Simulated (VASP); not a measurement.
# La: self-consistent run

La, P-3m1 (no. 164), 2 atoms in the cell. PBE; PAW potentials La (PBE set).

The cell is changed on purpose: last atom moved by 0.08 Å along z, cell strained by -1.0% along z.

What the run is for: energy.

## Input

INCAR:
```
SYSTEM = La
ALGO     = Normal         ! electronic algorithm
EDIFF    = 1E-8           ! SCF threshold, eV
ENCUT    = 580            ! plane-wave cutoff, eV
GGA      = PE             ! functional
GGA_COMPAT= .FALSE.      
ISIF     = 2              ! what is computed and relaxed
ISMEAR   = -1             ! smearing method
LASPH    = .TRUE.         ! aspherical terms in the spheres
LCHARG   = .FALSE.        ! write CHGCAR
LMAXMIX  = 6              ! l up to which the mixer works
LREAL    = .FALSE.        ! projectors in reciprocal space
LWAVE    = .FALSE.        ! write WAVECAR
NBANDS   = 31             ! bands
NELM     = 200            ! most SCF steps
PREC     = Accurate       ! precision mode
SIGMA    = 0.02           ! smearing width, eV
```

KPOINTS:
```
Automatic mesh
0
Gamma
  16 16 9
  0 0 0
```

POSCAR:
```
La
1.0
    3.7500000000      0.0000000000      0.0000000000
   -1.8750000000      3.2475952642      0.0000000000
    0.0000000000      0.0000000000      6.0093000000
La
2
Direct
    0.6666666700      0.3333333300      0.7500000000
    0.3333333300      0.6666666700      0.2631795700
```

Commands:
```
cat potpaw_PBE.64/La/POTCAR > POTCAR
mpirun -np 1 vasp_std > vasp.out
```

## Result

- Pressure (GPa): 0.91
- Gap on the mesh (eV): 0.000
- Fermi level (eV): 7.999

The free energy and the energy extrapolated to zero width differ by 1.4 meV/atom at a width of 0.02 eV, over the usual 1 meV/atom.

The largest force is 0.114 eV/A.

VASP 6.6.1 took 371 s on 1 core (Intel Xeon 6975P-C (Granite Rapids)), a shared host.
